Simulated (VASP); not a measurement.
# MgB₂: convergence, self-consistent run

MgB₂, P1 (no. 1), 3 atoms in the cell. PBE; PAW potentials Mg, B (PBE set). VASP 6.6.1. The atoms are moved at random off their ideal places.

Wanted: energy within 1 meV/atom; forces within 0.005 eV/Å; pressure within 0.1 GPa.

POSCAR:
```
MgB2
1.0
    3.0850000000      0.0000000000      0.0000000000
   -1.5425000000      2.6716883707      0.0000000000
    0.0000000000      0.0000000000      3.5230000000
Mg B
1 2
Direct
   -0.0049350000     -0.0070940000     -0.0007250000
    0.6687680000      0.3335750000      0.4990740000
    0.3278470000      0.6613100000      0.5028510000
```

## FFT grids and symmetry tolerance typed by hand

| FFT grids and symmetry tolerance typed by hand | Energy less reference (meV/atom) | Forces, largest deviation (eV/Å) | Pressure (GPa) | SCF iterations |
|---|---|---|---|---|
| default | 0.0 | 0.0000 | -1.11 | 14 |
| NGX, NGY, NGZ = 30, 30, 36 | 0.0 | 0.0000 | -1.11 | 14 |
| NGX, NGY, NGZ = 20, 20, 22 | 0.0 | 0.0000 | -1.11 | 14 |
| NGX, NGY, NGZ = 16, 16, 18 | 0.0 | 0.0001 | -1.11 | 14 |
| NGX, NGY, NGZ = 14, 14, 16 | -0.1 | 0.0001 | -1.09 | 14 |
| NGXF, NGYF, NGZF = 36, 36, 40 | 0.0 | 0.0000 | -1.11 | 14 |
| NGXF, NGYF, NGZF = 70, 70, 80 | 0.0 | 0.0000 | -1.11 | 14 |
| SYMPREC = 0.001 | 0.0 | 0.0000 | -1.11 | 14 |
| SYMPREC = 1e-08 | 0.0 | 0.0000 | -1.11 | 14 |
| EWALD_CUTOFF = 2.0 | -547.4 | 0.0716 | -27.26 | 14 |
| EWALD_CUTOFF = 8.0 | 0.0 | 0.0000 | -1.11 | 14 |

Chosen: default.

## The input

INCAR:
```
SYSTEM = MgB2
ALGO     = Normal         ! electronic algorithm
EDIFF    = 1E-7           ! SCF threshold, eV
ENCUT    = 520            ! plane-wave cutoff, eV
ISIF     = 2              ! what is computed and relaxed
ISMEAR   = 0              ! smearing method
LASPH    = .TRUE.         ! aspherical terms in the spheres
LCHARG   = .FALSE.        ! write CHGCAR
LREAL    = .FALSE.        ! projectors in reciprocal space
LWAVE    = .FALSE.        ! write WAVECAR
NELM     = 100            ! most SCF steps
PREC     = Accurate       ! precision mode
SIGMA    = 0.02           ! smearing width, eV
```

KPOINTS:
```
k-points
0
Gamma
  8 8 6
```

Commands:
```
cat potpaw_PBE.64/Mg/POTCAR potpaw_PBE.64/B/POTCAR > POTCAR
mpirun -np 1 vasp_std > vasp.out
```

The chosen input took VASP 6.6.1 30 s on 1 core (Intel Xeon Platinum 8375C @ 2.90GHz (Ice Lake)), a shared host.

## An input that fails: an FFT grid typed too coarse

It runs to its end, but against the unchanged starting input it is off by 22.1 meV/atom in the energy, 0.0265 eV/Å in the forces, 1.78 GPa in the pressure.

Changes against the starting input:
```
+ NGX = 10
+ NGY = 10
+ NGZ = 10
```
